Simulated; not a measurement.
## Run, BaBrF

Input file of the program:

```yaml
crystal:
  lattice:
    - [4.56504374, 0.01247534, 0.00017257]
    - [0.01247534, 4.59792469, -0.00699618]
    - [0.00028494, -0.01154826, 7.53701803]
  atoms:
    - { symbol: Ba, position: [0.222566, 0.24642, 0.185715] }
    - { symbol: Ba, position: [0.639732, 0.677155, 0.82529] }
    - { symbol: Br, position: [0.194902, 0.260965, 0.666154] }
    - { symbol: Br, position: [0.827286, 0.768373, 0.403393] }
    - { symbol: F, position: [0.727381, 0.162475, 0.97034] }
    - { symbol: F, position: [0.238313, 0.776536, 0.069586] }
kpoints:
  mp_grid: { grid: [4, 4, 3], shift: [0.5, 0.5, 0.0] }
magnetization:
  spin_polarized: false
scf:
  occupations: { method: cold, width: 0.0988 }
  lower_state_search: "off"
  max_iter: 200
hamiltonian:
  pseudopotentials: { kind: paw }
  xc: lda
basis:
  ecutwfc: 420
  fft_grid_basis: typed
output:
  forces: true
  stress: true
  eigenvalues: true
  populations: true
  elf: true
  write_potential: true
  volumetric_format: npy
  dos:
    e_range: [-12, 8]
    de: 0.05
    projected: { site_lists: { Ba: [Ba], Br: [Br], F: [F] } }
checkpoint:
  read: saved_state
```

Run as

```sh
dft run input.yaml --threads 1 --pin off --max-ram 2560MiB --backend cpu --events-out ev --progress --plain --runs-dir out
```

The run starts from an earlier solution of this cell. 

Parts of the output:

```
SCF iter   1: F=—  Δρ=3.93e-4  dr2=7.73e-5
SCF iter   2: F=—  S|Δr|=    0.00e0  Δρ=2.01e-4  dr2=1.93e-5
SCF iter   3: F=—  S|Δr|=    0.00e0  Δρ=5.94e-5  dr2=3.64e-6
SCF iter   4: F=—  S|Δr|=    0.00e0  Δρ=1.65e-5  dr2=3.59e-7
SCF iter   5: F=-18546.6157 eV  S|Δr|=    0.00e0  Δρ=4.66e-6  dr2=2.11e-8
Free energy (F): -18546.6157 eV
Harris-Foulkes:  -18546.6157 eV  (|F-HF|=1.66e-8)
Internal energy: -18546.6157 eV  (E = F + TS)
E sigma→0 (E₀):  -18546.6157 eV
Fermi energy:    6.8016 eV
--- Per-component energies (eV) ---
  E_band       = -200.8551
  E_kinetic    = 1018.1311
  E_local      = -2639.7027  (includes V_loc(G=0)·N_el)
  E_nonlocal   = 414.9486
  E_hartree    = 964.1522
  E_xc         = -1015.2663
  E_vxc        = -687.2371  (∫ρ·V_xc dr)
  E_paw        = -14811.4910  (= ΣΔE_a)
  E_vpaw       = -235.3040  (= ΣTr[D̂ρ^β])
  E_aug_tail   = 0.0040  (compensation charges beyond the density's cutoff)
  E_ewald      = -2478.5962
  E_core_change = 1.2046  (= ΣΔE_core)
  E_smearing   = 0.0000  (= −TS)
--- Forces (eV/Å), atoms counted from 1 ---
  atom   1  Ba    -0.0884     0.3458     0.7624
  atom   2  Ba     0.7046     0.5257    -0.3503
  atom   3  Br    -0.0037    -0.2859     0.2295
  atom   4  Br    -0.5894    -0.0977    -0.4632
  atom   5  F     -0.1865     0.6744     0.7467
  atom   6  F      0.1635    -1.1622    -0.9251
--- Stress (GPa, compression-positive) ---
       -1.2892       1.0384      -0.1966
        1.0384      -1.3069      -0.3423
       -0.1966      -0.3423      -2.2123
  P = ⅓ Tr σ = -1.6028 GPa (-16.028 kbar)
--- Löwdin populations: 6 sites ---
  site symbol       q [e]
     0     Ba      8.3081
     1     Ba      8.3256
     2     Br      7.6408
     3     Br      7.6565
     4      F      7.7715
     5      F      7.7744
  spilling = 0.0109 (of n_electrons = 48.0000)
```

Absolute energies hang on the potentials; compare differences alone.

Origin: a known structure type with other elements, at an estimated volume, so it need not be a known compound.

Run time, from a saved density: 17 s on 1 thread of Arm Neoverse V1 (shared host), peak memory 0.37 GiB.
